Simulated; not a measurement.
# CsFeS2: the cost of one run

Computed with an electronic-structure code (DFT PBE, scalar-relativistic, plane waves, PAW, unless a step's input says otherwise).

## Step 1: The starting structure

The structure is orthorhombic, space group Immm (No. 71). Conventional cell: a = 5.420 Å, b = 7.130 Å, c = 11.920 Å, α = 90.00°, β = 90.00°, γ = 90.00°. Cs (site symmetry mm2) has 8 S at 3.44 to 3.85 Å in its first shell of neighbours. Fe (site symmetry 2mm) is surrounded by 4 S at 2.18 to 2.28 Å. S (site symmetry m2m) has 2 Fe at 2.18 Å in its first shell of neighbours. Around S (site symmetry mm2) lie 2 Fe at 2.28 Å.

As a file:

```cif
data_structure
_symmetry_space_group_name_H-M 'P 1'
_symmetry_Int_Tables_number 1
_cell_length_a 7.4549
_cell_length_b 7.4549
_cell_length_c 7.4549
_cell_angle_alpha 137.367
_cell_angle_beta 122.863
_cell_angle_gamma 73.839
_cell_volume 230.32
loop_
_atom_site_label
_atom_site_type_symbol
_atom_site_fract_x
_atom_site_fract_y
_atom_site_fract_z
_atom_site_occupancy
Cs1 Cs 0.67100 0.67100 0.00000 1
Cs2 Cs 0.32900 0.32900 0.00000 1
Fe1 Fe 0.00000 0.24200 0.24200 1
Fe2 Fe 0.00000 0.75800 0.75800 1
S1 S 0.75600 0.00000 0.75600 1
S2 S 0.24400 0.00000 0.24400 1
S3 S 0.84900 0.34900 0.50000 1
S4 S 0.15100 0.65100 0.50000 1
```

(A quick probe on a coarse mesh, which set the mesh and smearing, is not shown.)

## Step 3: Rough relaxation on the coarse mesh

input.yaml

```yaml
crystal:
  lattice:
    - [-2.71, 3.565, 5.96]
    - [2.71, -3.565, 5.96]
    - [2.71, 3.565, -5.96]
  atoms:
    - { symbol: Cs, position: [0.671, 0.671, 0.0] }
    - { symbol: Cs, position: [0.329, 0.329, 0.0] }
    - { symbol: Fe, position: [0.0, 0.242, 0.242], spin: 2.39 }
    - { symbol: Fe, position: [0.0, 0.758, 0.758], spin: 2.39 }
    - { symbol: S, position: [0.756, 0.0, 0.756] }
    - { symbol: S, position: [0.244, 0.0, 0.244] }
    - { symbol: S, position: [0.849, 0.349, 0.5], spin: 0.13 }
    - { symbol: S, position: [0.151, 0.651, 0.5], spin: 0.13 }
basis:
  ecutwfc: 420
kpoints:
  mp_grid: { grid: [4, 4, 4] }
hamiltonian:
  xc: pbe
scf:
  occupations: { method: gaussian, width: 0.1 }
  lower_state_search: "off"
output:
  forces: true
  stress: true
  eigenvalues: true
  populations: true
magnetization:
  spin_polarized: true
relax:
  adjacent_minimum: "off"
  f_tol: 0.04
  max_steps: 70
  cell: { stress_tol: 0.4 }
```

Launch:

```bash
> dft run input.yaml --threads 1 --pin off --max-ram 2560MiB --backend cpu --events-out ev --progress --plain --runs-dir out
```

Q: Estimate wall time and peak memory on 1 thread of Arm Neoverse V1, shared host.

About 3.9 min, with a peak of 0.74 GiB.
